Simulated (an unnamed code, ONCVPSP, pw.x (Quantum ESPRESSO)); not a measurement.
# pw.x on sc Ta: one setting changed

Potential: optimised norm-conserving Vanderbilt (ONCV), ONCVPSP 4.0.1.1 (patched build), PBE; core [Kr] 4d10 4f14, reference 5s2 5p6 5d3 6s1 6p1; waves: 5s+6s: rc 1.90 bohr, ncon 4, nbas 7, qcut 8.4 1/bohr, 3 projectors, debl 2.1 Ha; 5p+6p: rc 2.50 bohr, ncon 3, nbas 6, qcut 5.1 1/bohr, 3 projectors, debl 0.9 Ha; 5d: rc 2.70 bohr, ncon 3, nbas 7, qcut 4.7 1/bohr, 1 projector; local part: polynomial inside 1.25 bohr (lpopt 5, dvloc0 4 Ha); core correction: Teter function, fcfact 5.75, rcfact 1.7.

The reference run (k-mesh 12³, cutoffs 60/240 Ry, Fermi–Dirac 0.01 Ry, mixing_beta 0.4, conv_thr 1e-9, no spin) gives 2.01 GPa at 20.376 Å³/atom, where all-electron LAPW gives 1.79 GPa. This run, with its own iteration cap, changes conv_thr to 1e-18, a wrong or extreme entry chosen on purpose.

```
&control
  calculation='scf', prefix='x', pseudo_dir='./', outdir='./tmp', tstress=.true., disk_io='none'
/
&system
  ibrav=0, nat=1, ntyp=1, ecutwfc=60, ecutrho=240, nbnd=14,
  occupations='smearing', smearing='fd', degauss=0.01
/
&electrons
  conv_thr=1e-18, mixing_beta=0.4, electron_maxstep=70
/
ATOMIC_SPECIES
Ta 1.0 Ta.UPF
CELL_PARAMETERS angstrom
  2.73132247 0.00000000 0.00000000
  0.00000000 2.73132247 0.00000000
  0.00000000 0.00000000 2.73132247
ATOMIC_POSITIONS crystal
Ta 0.0000 0.0000 0.0000
K_POINTS automatic
12 12 12 0 0 0
```

```bash
pw.x < Ta.scf.in > Ta.scf.out
```

Problem. How does the run end?

Solution. It converges in 13 iterations; the free energy moves by +0.0 meV/atom and the pressure by +0.01 GPa. The result is that of the reference run.

```
Message from routine setup:
     using ibrav=0 with symmetry is DISCOURAGED, use correct ibrav instead
     lattice parameter (alat)  =       5.1615  a.u.
     unit-cell volume          =     137.5041 (a.u.)^3
     number of electrons       =        13.00
     number of Kohn-Sham states=           14
     kinetic-energy cutoff     =      60.0000  Ry
     charge density cutoff     =     240.0000  Ry
     scf convergence threshold =      1.0E-18
     Exchange-correlation= PBE
     number of k points=    84  Fermi-Dirac smearing, width (Ry)=  0.0100
     iteration #  1     ecut=    60.00 Ry     beta= 0.40
     total energy              =    -145.28770798 Ry
     estimated scf accuracy    <       0.02939468 Ry
     iteration #  2     ecut=    60.00 Ry     beta= 0.40
     total energy              =    -145.28773144 Ry
     estimated scf accuracy    <       0.00585329 Ry
     iteration #  3     ecut=    60.00 Ry     beta= 0.40
     total energy              =    -145.28823251 Ry
     estimated scf accuracy    <       0.00046598 Ry
     iteration #  4     ecut=    60.00 Ry     beta= 0.40
     total energy              =    -145.28825127 Ry
     estimated scf accuracy    <       0.00000239 Ry
     iteration #  5     ecut=    60.00 Ry     beta= 0.40
     total energy              =    -145.28825194 Ry
     estimated scf accuracy    <       0.00000033 Ry
     iteration #  6     ecut=    60.00 Ry     beta= 0.40
     total energy              =    -145.28825198 Ry
     estimated scf accuracy    <       0.00000002 Ry
     iteration #  7     ecut=    60.00 Ry     beta= 0.40
     total energy              =    -145.28825198 Ry
     estimated scf accuracy    <          8.3E-10 Ry
     iteration #  8     ecut=    60.00 Ry     beta= 0.40
     total energy              =    -145.28825198 Ry
     estimated scf accuracy    <          3.4E-12 Ry
     iteration #  9     ecut=    60.00 Ry     beta= 0.40
     total energy              =    -145.28825198 Ry
     estimated scf accuracy    <          4.8E-13 Ry
     iteration # 10     ecut=    60.00 Ry     beta= 0.40
     total energy              =    -145.28825198 Ry
     estimated scf accuracy    <          5.0E-15 Ry
     iteration # 11     ecut=    60.00 Ry     beta= 0.40
     total energy              =    -145.28825198 Ry
     estimated scf accuracy    <          7.6E-16 Ry
     iteration # 12     ecut=    60.00 Ry     beta= 0.40
     total energy              =    -145.28825198 Ry
     estimated scf accuracy    <          3.9E-17 Ry
     iteration # 13     ecut=    60.00 Ry     beta= 0.40
     the Fermi energy is    16.2098 ev
!    total energy              =    -145.28825198 Ry
     estimated scf accuracy    <          4.8E-19 Ry
     smearing contrib. (-TS)   =      -0.00378723 Ry
     The total energy is F=E-TS. E is the sum of the following terms:
     one-electron contribution =     -21.57570237 Ry
     hartree contribution      =      17.13383310 Ry
     xc contribution           =     -47.94173591 Ry
     ewald contribution        =     -92.90085957 Ry
     convergence has been achieved in  13 iterations
          total   stress  (Ry/bohr**3)                   (kbar)     P=       20.23
     Message from routine punch:
     Nothing written, as per user request (disk_io='none')
```

The run took about 25 s on one core of a shared host (Neoverse-N1, 64 threads, 124 GiB, load 60).

Quantum ESPRESSO was version 7.5.
